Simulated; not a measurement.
## C/hBN/Cu: a contact from a semiconductor to a metal

Aim: where the metal's Fermi level sits in the semiconductor's gap in C/hBN/Cu, and what the stack passes. The semiconductor is C diamond(111), undoped, with its far face capped by hydrogen, and the metal is Cu fcc(111), with hBN sheets between them (three sheets in the relaxed core). After relaxation the nearest pair at the metal is Cu–N at 2.99 Å, along the normal, too long for a bond. The common net has a side of 2.51 Å, which strains the semiconductor by -0.6 %, the layer between by +0.0 % and the metal by -2.2 %, against typed lattice constants near PBE's. The first steps treat the bulk crystals alone.

Calculated with an electronic-structure code; PBE+D3(BJ) DFT, plane waves, PAW files, in the first sound run; inputs show where later runs differ.

## 1. Set-up

The structure is trigonal, space group R-3m (No. 166). The conventional cell has a = 2.510 Å, b = 2.510 Å, c = 6.208 Å, α = 90.00°, β = 90.00°, γ = 120.00°. Nearest to C lie 4 C at 1.54 to 1.55 Å.

As a file:

```cif
data_structure
_symmetry_space_group_name_H-M 'R-3m:H'
_symmetry_Int_Tables_number 166
_cell_length_a 2.5100
_cell_length_b 2.5100
_cell_length_c 6.2081
_cell_angle_alpha 90.000
_cell_angle_beta 90.000
_cell_angle_gamma 120.000
_cell_volume 33.87
loop_
_atom_site_label
_atom_site_type_symbol
_atom_site_symmetry_multiplicity
_atom_site_Wyckoff_symbol
_atom_site_fract_x
_atom_site_fract_y
_atom_site_fract_z
_atom_site_occupancy
C1 C 6 c 0.00000 0.00000 0.37500 1
```

## 2. The strained electrode, 6 atoms, electrode C diamond(111)

The electrode is held to the junction's net and relaxed along the normal; its spacing is used for the ideal lead layers.

The input, input.yaml:

```yaml
crystal:
  lattice:
    - [2.51, 0.0, 0.0]
    - [-1.255, 2.1737237635, 0.0]
    - [0.0, 0.0, 6.2080628731]
  atoms:
    - { symbol: C, position: [0.0, 0.0, 0.0] }
    - { symbol: C, position: [0.0, 0.0, 0.25] }
    - { symbol: C, position: [0.3333333333, 0.6666666667, 0.3333333333] }
    - { symbol: C, position: [0.3333333333, 0.6666666667, 0.5833333333] }
    - { symbol: C, position: [0.6666666667, 0.3333333333, 0.6666666667] }
    - { symbol: C, position: [0.6666666667, 0.3333333333, 0.9166666667] }
kpoints:
  mp_grid: { grid: [18, 18, 5] }
scf:
  occupations: { method: fermi_dirac, width: 0.1 }
  max_iter: 150
hamiltonian:
  xc: pbe
  dispersion: d3bj
relax:
  f_tol: 0.01
  max_steps: 40
  cell: { fix: [a, b, angles] }
```

On the command line:

```console
> dft run input.yaml --threads 4 --pin off --max-ram 12288MiB --backend cpu --events-out ev --progress --plain --runs-dir out
```

Numbers of over 12 decimals in the logs are rounded to 6 here.

Log:

```text
Engine: dft, aarch64-unknown-linux-gnu
Pseudopotentials: kind: paw
Pseudopotential: C, paw, valence charge 4, recommended cutoff 420 eV (normal), C.paw
Functional definition: PBE
  parameter kappa = 0.804
  parameter beta = 0.066725
  exchange = pbe_x(kappa = kappa, mu = beta*pi^2/3)
  correlation = pbe_c(beta = beta)
Crystal: 6 atoms, lattice volume = 33.871 Å³
Basis set: ecut = 420 eV, 675 PW (Γ), exchange–correlation on 36×36×90 points (8 copies of the dense FFT grid, shifted against one another)
Bands: 18, of which v1, the nominal top of the filled ones, is band 12 counted from 1 (11 counted from 0)
Symmetry: 36 space group operations
Space group: R-3m (ITA 166), of the structure as read, at distance tolerance 3.2e-5 Å
k-points: 165 of 1620
Non-local potential: C, projectors of the file, l = 0: 2, l = 1: 2, l = 2: 1
PAW form: soft (Blöchl's): semilocal exchange-correlation on the pseudo side does not see the compensation charge
PAW one-centre angular grid: C, 110 points (default); XC on 64 Gauss nodes
Initial density: superposition of atomic densities (neutral atoms: chi_scale 0, normalization atom), corrected by the library's trained network
Initial wavefunctions: pseudopotential atomic-orbital guess
Functional: x = pbe(κ = 0.804, μ = 0.219515), c = pbe(β = 0.066725)
SCF iter   1: F=—  HF=-1505.989296 eV  |F-HF|=—  |Δ(HF+E_count)|=         —  Δρ=1.79e-3  dr2=2.70e-4  ethr=1.77e-3  ⟨swp⟩=5.4  Hψ=14854  notcnv=0
preconditioner: auto → none  [insulator: Δε(μ)=4.179 eV  Ē_g=17.153 eV  σ=0.100 eV  W_gap=1.00  n_scr=4 (ndim 8)  ℏωp=31.3 eV  f_vac=0.000  D(μ)=0.00/eV (n_scr^D=0)  ε∞_Penn≈4.3]
SCF iter   2: F=—  HF=-1505.989351 eV  |F-HF|=—  |Δ(HF+E_count)|=   5.48e-5  Δρ=8.62e-4  dr2=5.03e-5  ethr=1.12e-6  ⟨swp⟩=2.3  Hψ=6165  notcnv=0
SCF iter   3: F=—  HF=-1505.989520 eV  |F-HF|=—  |Δ(HF+E_count)|=   1.69e-4  Δρ=8.72e-5  dr2=5.04e-7  ethr=2.09e-7  ⟨swp⟩=2.1  Hψ=4527  notcnv=0
iter 4 did not close the SCF: its close was put off for the readings that it lacked (scf_convergence_deferred on its scf_iter line)
SCF iter   4: F=-1505.989522 eV  HF=-1505.989522 eV  |F-HF|=3.81e-9  |Δ(HF+E_count)|=   1.69e-6  Δρ=4.96e-6  dr2=2.10e-9  ethr=2.10e-9  ⟨swp⟩=2.0  Hψ=4690  notcnv=0
iter 5 did not close the SCF: its close was put off for the readings that it lacked (scf_convergence_deferred on its scf_iter line)
SCF iter   5: F=-1505.989522 eV  HF=-1505.989522 eV  |F-HF|=4.33e-10  |Δ(HF+E_count)|=   3.46e-9  Δρ=1.19e-6  dr2=1.27e-10  ethr=8.76e-12  ⟨swp⟩=2.0  Hψ=4574  notcnv=0
SCF iter   6: F=-1505.989522 eV  HF=-1505.989522 eV  |F-HF|=0.00e0  |Δ(HF+E_count)|=  4.73e-10  Δρ=7.33e-8  dr2=5.95e-13  ethr=1.00e-12  ⟨swp⟩=1.0  Hψ=7942  notcnv=0
SCF 1 converged in 6 iterations: F = -1505.989522 eV  dr2 = 5.95e-13
  greatest PAW one-centre occupation: 0.645 electrons in one spin orbital (limit 2), on the C atom at site 5 (counted from 0), in its partial waves of l = 0
relax step   1: F+E_penalty+E_count = -1505.98952191 eV  Δ(F+E_penalty+E_count) = +0.000e0 eV  max|allowed force component| = 2.982e-2 eV/Å  Δτ_max = 0.0000 Å  P = -1.525 GPa  Ω = 33.871 Å³  fix = [a, b, alpha, beta, gamma]  reactions: a +2.154, b +2.154 GPa  (6 SCF iters, dr2 threshold 1.00e-7 eV, accepted)
Crystal: 6 atoms, lattice volume = 33.659 Å³
Initial density: handed on by an earlier stage of this run
Initial wavefunctions: those handed on with the density
iter 1 solved again at ethr=3.91e-6 eV; its pass at ethr=3.10e-3 eV (dr2=9.39e-4 eV) is discarded
SCF iter   1: F=—  HF=-1505.997249 eV  |F-HF|=—  |Δ(HF+E_count)|=         —  Δρ=1.98e-3  dr2=9.14e-4  ethr=3.91e-6  ⟨swp⟩=2.2  Hψ=18772  notcnv=0
preconditioner: auto → none  [insulator: Δε(μ)=4.147 eV  Ē_g=17.226 eV  σ=0.100 eV  W_gap=1.00  n_scr=4 (ndim 8)  ℏωp=31.4 eV  f_vac=0.000  D(μ)=0.00/eV (n_scr^D=0)  ε∞_Penn≈4.3]
SCF iter   2: F=—  HF=-1505.997004 eV  |F-HF|=—  |Δ(HF+E_count)|=   2.44e-4  Δρ=8.15e-4  dr2=1.43e-4  ethr=3.81e-6  ⟨swp⟩=2.0  Hψ=4483  notcnv=0
SCF iter   3: F=—  HF=-1505.996974 eV  |F-HF|=—  |Δ(HF+E_count)|=   3.04e-5  Δρ=7.53e-5  dr2=5.19e-7  ethr=5.95e-7  ⟨swp⟩=2.7  Hψ=5141  notcnv=0
iter 4 did not close the SCF: its close was put off for the readings that it lacked (scf_convergence_deferred on its scf_iter line)
SCF iter   4: F=-1505.996974 eV  HF=-1505.996974 eV  |F-HF|=2.16e-9  |Δ(HF+E_count)|=   6.85e-7  Δρ=3.03e-6  dr2=1.03e-9  ethr=2.16e-9  ⟨swp⟩=2.2  Hψ=4655  notcnv=0
iter 5 did not close the SCF: its close was put off for the readings that it lacked (scf_convergence_deferred on its scf_iter line)
SCF iter   5: F=-1505.996974 eV  HF=-1505.996974 eV  |F-HF|=4.02e-11  |Δ(HF+E_count)|=   2.47e-9  Δρ=4.71e-7  dr2=1.93e-11  ethr=4.28e-12  ⟨swp⟩=2.0  Hψ=4912  notcnv=0
SCF iter   6: F=-1505.996974 eV  HF=-1505.996974 eV  |F-HF|=1.36e-12  |Δ(HF+E_count)|=  4.59e-11  Δρ=2.55e-8  dr2=1.35e-13  ethr=1.00e-12  ⟨swp⟩=1.0  Hψ=6600  notcnv=0
SCF 2 converged in 6 iterations: F = -1505.996974 eV  dr2 = 1.35e-13
  greatest PAW one-centre occupation: 0.646 electrons in one spin orbital (limit 2), on the C atom at site 5 (counted from 0), in its partial waves of l = 0
relax step   2: F+E_penalty+E_count = -1505.99697444 eV  Δ(F+E_penalty+E_count) = -7.453e-3 eV  max|allowed force component| = 1.337e-1 eV/Å  Δτ_max = 0.0016 Å  P = +1.278 GPa  Ω = 33.659 Å³  energy of the carried Pulay correction = +1.377e-3 eV  fix = [a, b, alpha, beta, gamma]  reactions: a +2.654, b +2.654 GPa  (6 SCF iters, dr2 threshold 6.00e-7 eV, accepted)
Crystal: 6 atoms, lattice volume = 33.635 Å³
iter 1 solved again at ethr=1.87e-7 eV; its pass at ethr=3.10e-3 eV (dr2=4.49e-5 eV) is discarded
SCF iter   1: F=—  HF=-1505.997793 eV  |F-HF|=—  |Δ(HF+E_count)|=         —  Δρ=4.95e-4  dr2=4.59e-5  ethr=1.87e-7  ⟨swp⟩=2.2  Hψ=17811  notcnv=0
preconditioner: auto → none  [insulator: Δε(μ)=4.167 eV  Ē_g=17.234 eV  σ=0.100 eV  W_gap=1.00  n_scr=4 (ndim 8)  ℏωp=31.4 eV  f_vac=0.000  D(μ)=0.00/eV (n_scr^D=0)  ε∞_Penn≈4.3]
SCF iter   2: F=—  HF=-1505.997772 eV  |F-HF|=—  |Δ(HF+E_count)|=   2.15e-5  Δρ=2.00e-4  dr2=6.43e-6  ethr=1.87e-7  ⟨swp⟩=2.2  Hψ=4785  notcnv=0
iter 3 did not close the SCF: its close was put off for the readings that it lacked (scf_convergence_deferred on its scf_iter line)
SCF iter   3: F=-1505.997770 eV  HF=-1505.997770 eV  |F-HF|=2.46e-8  |Δ(HF+E_count)|=   1.43e-6  Δρ=2.15e-5  dr2=5.01e-8  ethr=2.68e-8  ⟨swp⟩=2.6  Hψ=4879  notcnv=0
iter 4 did not close the SCF: its close was put off for the readings that it lacked (scf_convergence_deferred on its scf_iter line)
SCF iter   4: F=-1505.997770 eV  HF=-1505.997770 eV  |F-HF|=8.07e-11  |Δ(HF+E_count)|=   2.64e-8  Δρ=7.47e-7  dr2=6.33e-11  ethr=2.09e-10  ⟨swp⟩=2.3  Hψ=4759  notcnv=0
iter 5 did not close the SCF: its close was put off for the readings that it lacked (scf_convergence_deferred on its scf_iter line)
SCF iter   5: F=-1505.997770 eV  HF=-1505.997770 eV  |F-HF|=3.18e-12  |Δ(HF+E_count)|=  8.96e-11  Δρ=1.18e-7  dr2=1.33e-12  ethr=1.00e-12  ⟨swp⟩=2.2  Hψ=4709  notcnv=0
SCF iter   6: F=-1505.997770 eV  HF=-1505.997770 eV  |F-HF|=0.00e0  |Δ(HF+E_count)|=  3.18e-12  Δρ=4.75e-9  dr2=5.51e-15  ethr=1.00e-12  ⟨swp⟩=1.0  Hψ=6600  notcnv=0
SCF 3 converged in 6 iterations: F = -1505.997770 eV  dr2 = 5.51e-15
relax step   3: F+E_penalty+E_count = -1505.99777039 eV  Δ(F+E_penalty+E_count) = -7.959e-4 eV  max|allowed force component| = 7.347e-2 eV/Å  Δτ_max = 0.0008 Å  P = +1.599 GPa  Ω = 33.635 Å³  energy of the carried Pulay correction = +1.537e-3 eV  fix = [a, b, alpha, beta, gamma]  reactions: a +2.654, b +2.654 GPa  (6 SCF iters, dr2 threshold 6.00e-7 eV, accepted)
[...]
relax step   4: F+E_penalty+E_count = -1505.99807848 eV  Δ(F+E_penalty+E_count) = -3.081e-4 eV  max|allowed force component| = 3.652e-4 eV/Å  Δτ_max = 0.0010 Å  P = +1.754 GPa  Ω = 33.623 Å³  energy of the carried Pulay correction = +1.614e-3 eV  fix = [a, b, alpha, beta, gamma]  reactions: a +2.619, b +2.619 GPa  (6 SCF iters, dr2 threshold 6.00e-7 eV, accepted)
[...]
relax step   5: F+E_penalty+E_count = -1505.99665625 eV  Δ(F+E_penalty+E_count) = +1.422e-3 eV  max|allowed force component| = 2.763e-4 eV/Å  Δτ_max = 0.0000 Å  P = +1.679 GPa  Ω = 33.623 Å³  fix = [a, b, alpha, beta, gamma]  reactions: a +2.575, b +2.575 GPa  stress off target by 1.12e-1 GPa on what of the cell is left free  SCF on the basis re-selected at this cell (its energy is not comparable with the rows above)  (8 SCF iters)
[...]
relax step   6: F+E_penalty+E_count = -1505.99667698 eV  Δ(F+E_penalty+E_count) = -2.073e-5 eV  max|allowed force component| = 2.964e-5 eV/Å  Δτ_max = 0.0000 Å  P = +1.720 GPa  Ω = 33.620 Å³  energy of the carried Pulay correction = +1.966e-5 eV  fix = [a, b, alpha, beta, gamma]  reactions: a +2.581, b +2.581 GPa  (7 SCF iters, dr2 threshold 3.15e-8 eV, accepted)
iter 1 solved again at ethr=5.43e-9 eV; its pass at ethr=3.10e-3 eV (dr2=1.30e-6 eV) is discarded
SCF iter   1: F=—  HF=-1505.996632 eV  |F-HF|=—  |Δ(HF+E_count)|=         —  Δρ=3.50e-6  dr2=5.72e-10  ethr=5.43e-9  ⟨swp⟩=3.9  Hψ=23693  notcnv=0
SCF iter   2: F=—  HF=-1505.996626 eV  |F-HF|=—  |Δ(HF+E_count)|=   6.42e-6  Δρ=1.68e-6  dr2=1.16e-10  ethr=2.38e-12  ⟨swp⟩=2.8  Hψ=5376  notcnv=0
iter 3 did not close the SCF: its close was put off for the readings that it lacked (scf_convergence_deferred on its scf_iter line)
SCF iter   3: F=-1505.996626 eV  HF=-1505.996626 eV  |F-HF|=8.64e-12  |Δ(HF+E_count)|=  3.37e-10  Δρ=2.85e-7  dr2=3.71e-12  ethr=1.00e-12  ⟨swp⟩=2.0  Hψ=4791  notcnv=0
iter 4 did not close the SCF: its close was put off for the readings that it lacked (scf_convergence_deferred on its scf_iter line)
SCF iter   4: F=-1505.996626 eV  HF=-1505.996626 eV  |F-HF|=2.27e-13  |Δ(HF+E_count)|=  9.32e-12  Δρ=3.25e-8  dr2=1.63e-13  ethr=1.00e-12  ⟨swp⟩=1.0  Hψ=2970  notcnv=0
iter 5 did not close the SCF: its close was put off for the readings that it lacked (scf_convergence_deferred on its scf_iter line)
SCF iter   5: F=-1505.996626 eV  HF=-1505.996626 eV  |F-HF|=4.55e-13  |Δ(HF+E_count)|=  2.27e-13  Δρ=4.11e-9  dr2=1.98e-15  ethr=1.00e-12  ⟨swp⟩=1.0  Hψ=2970  notcnv=0
iter 6 did not close the SCF: its close was put off for the readings that it lacked (scf_convergence_deferred on its scf_iter line)
SCF iter   6: F=-1505.996626 eV  HF=-1505.996626 eV  |F-HF|=4.55e-13  |Δ(HF+E_count)|=  4.55e-13  Δρ=3.38e-10  dr2=1.21e-17  ethr=1.00e-12  ⟨swp⟩=1.0  Hψ=2970  notcnv=0
SCF iter   7: F=-1505.996626 eV  HF=-1505.996626 eV  |F-HF|=2.27e-13  |Δ(HF+E_count)|=  9.09e-13  Δρ=8.17e-11  dr2=8.02e-19  ethr=1.00e-12  ⟨swp⟩=1.5  Hψ=6726  notcnv=0
SCF 7 converged in 7 iterations: F = -1505.996626 eV  dr2 = 8.02e-19
relax step   7: F+E_penalty+E_count = -1505.99662567 eV  Δ(F+E_penalty+E_count) = +5.131e-5 eV  max|allowed force component| = 3.722e-5 eV/Å  Δτ_max = 0.0000 Å  P = +1.719 GPa  Ω = 33.620 Å³  fix = [a, b, alpha, beta, gamma]  reactions: a +2.581, b +2.581 GPa  stress off target by 4.35e-3 GPa on what of the cell is left free  SCF on the basis re-selected at this cell (its energy is not comparable with the rows above)  (7 SCF iters)
basis re-selected at this cell: Δ(F+E_penalty+E_count) = +5.131e-5 eV, ΔP = -0.001 GPa vs the last step (what re-selecting the basis moved, of the pressure what is left beyond the Pulay correction that the steps carried, after the strain that the cell walked since its last selection, with what the two solves' SCF thresholds leave and, on support functions, any second-order correction that the steps lacked; it is no m [...]
SCF converged after 7 iterations
Free energy (F): -1505.996626 eV
Harris-Foulkes:  -1505.996626 eV  (|F-HF|=2.27e-13)
Internal energy: -1505.996626 eV  (E = F + TS)
E sigma→0 (E₀):  -1505.996626 eV
Fermi energy:    15.608485 eV
--- Per-component energies (eV) ---
  E_band       = 107.603991
  E_kinetic    = 556.134542
  E_local      = -364.543493  (includes V_loc(G=0)·N_el)
  E_nonlocal   = 160.399285
  E_hartree    = 79.797996
  E_xc         = -292.949558
  E_vxc        = -363.732301  (∫ρ·V_xc dr)
  E_paw        = -595.552774  (= ΣΔE_a)
  E_vpaw       = -40.250082  (= ΣTr[D̂ρ^β])
  E_aug_tail   = 0.000048  (compensation charges beyond the density's cutoff)
  E_ewald      = -1048.120703
  E_disp       = -1.161969  (pairwise vdW)
  E_smearing   = -0.000000  (= −TS)
  E_closure    = -0.000000  (closes the sum)
  Σ components = -1505.996626   (vs F -1505.996626, Δ=0.00e0)
--- Forces (eV/Å), atoms counted from 1 ---
  atom   1  C     -0.00000000     0.00000000     0.00003722
  atom   2  C     -0.00000000    -0.00000000    -0.00003722
  atom   3  C     -0.00000000     0.00000000     0.00003722
  atom   4  C      0.00000000    -0.00000000    -0.00003722
  atom   5  C     -0.00000000     0.00000000     0.00003722
  atom   6  C      0.00000000    -0.00000000    -0.00003722
  max |Σ_I F_I| component: 3.70e-17 eV/Å
--- Stress (GPa, compression-positive) ---
        2.580532      -0.000000       0.000000
       -0.000000       2.580532       0.000000
        0.000000       0.000000      -0.004346
  P = ⅓ Tr σ = 1.7189 GPa (17.189 kbar)
--- Relaxed structure (5 steps of the walk, 5 accepted, 2 SCFs on fresh bases) ---
  F+E_penalty+E_count = -1505.99662567 eV   max|allowed force component| = 3.722e-5 eV/Å   (the final SCF, on the basis selected at the relaxed cell)
  cell:  # Å, volume = 33.6200 Å³
    - [2.510000, 0, 0]
    - [-1.255000, 2.173724, 0]
    - [0, 0, 6.161966]
  atoms:
    - { symbol: C, position: [0, 0, 1.919021804426229e-5] }
    - { symbol: C, position: [0, 0, 0.249981] }
    - { symbol: C, position: [0.333333, 0.666667, 0.333353] }
    - { symbol: C, position: [0.333333, 0.666667, 0.583314] }
    - { symbol: C, position: [0.666667, 0.333333, 0.666686] }
    - { symbol: C, position: [0.666667, 0.333333, 0.916647] }
```

The job ended after 9.9 s (4 threads of Arm Neoverse V1, shared host; peak memory 0.35 GiB).

Relaxation path:

```
step  energy less that of the first step (eV)  largest force component (eV/Å)  pressure (GPa)  volume (Å³)
   1                                   0.0000                          0.0298           -1.53        33.87
   2                                  -0.0075                          0.1337            1.28        33.66
   3                                  -0.0082                          0.0735            1.60        33.63
   4                                  -0.0086                          0.0004            1.75        33.62
  5*                                  -0.0071                          0.0003            1.68        33.62
   6                                  -0.0072                          0.0000            1.72        33.62
  7*                                  -0.0071                          0.0000            1.72        33.62
```

Relaxation steps marked * repeat the geometry before them on a plane-wave basis chosen anew for their cell, so energy and pressure can jump there.

Forces are held to the 36 operations that the run works with; a distortion that breaks them can't arise in this run.

```csv
cell as run,before,after,change
a (Å),2.510,2.510,+0.0 %
b (Å),2.510,2.510,+0.0 %
c (Å),6.208,6.162,-0.7 %
volume (Å³/atom),5.65,5.60,-0.7 %
```

Final coordinates:

```xyz
6
Lattice="2.5100 0.0000 0.0000 -1.2550 2.1737 0.0000 0.0000 0.0000 6.1620" Properties=species:S:1:pos:R:3 pbc="T T T"
C     0.0000    0.0000    0.0001
C     0.0000    0.0000    1.5404
C     0.0000    1.4491    2.0541
C     0.0000    1.4491    3.5944
C     1.2550    0.7246    4.1081
C     1.2550    0.7246    5.6484
```

Numbers from this step:

* free energy: -1505.9966 eV
* Fermi energy: 15.61 eV
* pressure: 1.719 GPa

The relaxation ends with a largest force component of 3.7e-5 eV/Å.

(Part 1 of 5 ends here.)

[Logs are printed without paths, hosts, clocks, repeated set-up lines and the standing remarks that a program may print on its own settings, such as how far it seeks lower states.]

[Hosts, paths, dates, database ids (printed as entryN), source tags and the programs' standing remarks are cut or masked in the printed files.]
